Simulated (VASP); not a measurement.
Wanted: the native input for a VASP 6.6.1 run.

| Quantity | Value |
| --- | --- |
| Task | single point |
| Functional | PBE |
| Dispersion | D3(BJ) |
| Potentials or basis | VASP PAW PBE potentials, release 64 (Si, Ge_d) |
| Cutoff | 520 eV |
| k mesh | 6 × 6 × 1 |
| Occupations | gaussian, width 0.1 eV |
| Spin | no spin polarisation |
| Dipole correction | yes |
| Further INCAR settings | ALGO = Fast; EDIFF = 1e-06; NBANDS = 16 |

The structure of SiGe lies in POSCAR:

```
SiGe
1.0
    3.9201999949      0.0000000000      0.0000000000
   -1.9600999974      3.3949927835      0.0000000000
    0.0000000000      0.0000000000     28.0000000000
Si Ge
1 1
Direct
    0.3333333333      0.6666666667      0.5082500000
    0.6666666667      0.3333333333      0.4917500000
```

The cell was built by a generator and needn't be a form met in nature.

One way to write it, as run:

INCAR

```
ALGO = Fast
DIPOL = 0.5 0.5 0.500
EDIFF = 1E-6
ENCUT = 520
GGA = PE
IDIPOL = 3
ISIF = 2
ISMEAR = 0
IVDW = 12
LASPH = T
LCHARG = F
LDIPOL = T
LREAL = F
LWAVE = F
NBANDS = 16
NELM = 100
PREC = Accurate
SIGMA = 0.1
```

KPOINTS

```
k-points
0
Gamma
  6 6 1
```

Potentials or basis: VASP PAW PBE potentials, release 64 (Si, Ge_d).

The run is started by

```bash
$ cat potpaw_PBE.64/Si/POTCAR potpaw_PBE.64/Ge_d/POTCAR > POTCAR
$ mpirun -np 1 vasp_std > vasp.out
```

Results of the run:

| Property | Result |
| --- | --- |
| Largest force | 0.272 eV/Å |
| Band gap on the k mesh | 0.00 eV, direct |
| Dispersion energy per atom | -0.172 eV |

Wall time 3.4 min on 1 thread of Intel(R) Xeon(R) Platinum 8259CL CPU @ 2.50GHz (Skylake/Cascade Lake) (shared host), peak memory 0.45 GiB.
